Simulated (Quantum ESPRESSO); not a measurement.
Al2BP: zone-centre phonons under several settings

```xyz
4
Lattice="3.4310 0.0000 0.0000 -1.7155 2.9713 0.0000 0.0000 0.0000 6.6748" Properties=species:S:1:pos:R:3 pbc="T T T"
Al    0.0000    1.9809    6.2071
Al    1.7155    0.9904    3.1604
B     0.0000    1.9809    4.1291
P     1.7155    0.9904    0.7936
```

The cell was built by a generator and needn't be a form met in nature.

All runs used Quantum ESPRESSO 7.5; k mesh 8 × 8 × 3; relaxed cell; no spin polarisation; cutoff 1034 eV; occupations cold, width 0.2 eV.

| level | potentials | volume (Å³/atom) | lowest optical mode without the field (cm⁻¹) | highest optical mode without the field (cm⁻¹) |
| --- | --- | --- | --- | --- |
| LDA | PseudoDojo 0.4.1 SR LDA standard | 16.73 | 102 | 704 |
| PBE | PseudoDojo 0.4.1 SR PBE standard | ? | ? | ? |
| PBEsol | PseudoDojo 0.4.1 SR PBEsol standard | 17.15 | 99 | 695 |

Question: What stands in the row left open?

Answer: Volume 17.62 Å³/atom; lowest optical mode without the field 108 cm⁻¹; highest optical mode without the field 667 cm⁻¹.

Caveats: the mesh is thin for the phonons of a metal.

For the row left open. Caveat: the k mesh is coarse; the mesh is thin for the phonons of a metal.

Wall times: LDA phonon run, 20 min; PBEsol phonon run, 23 min; PBE phonon run, 25 min. They ran on 4 MPI ranks of Arm Neoverse V1. The times give a sense of scale, and aren't a controlled comparison. The hosts were shared, so the times are rough.
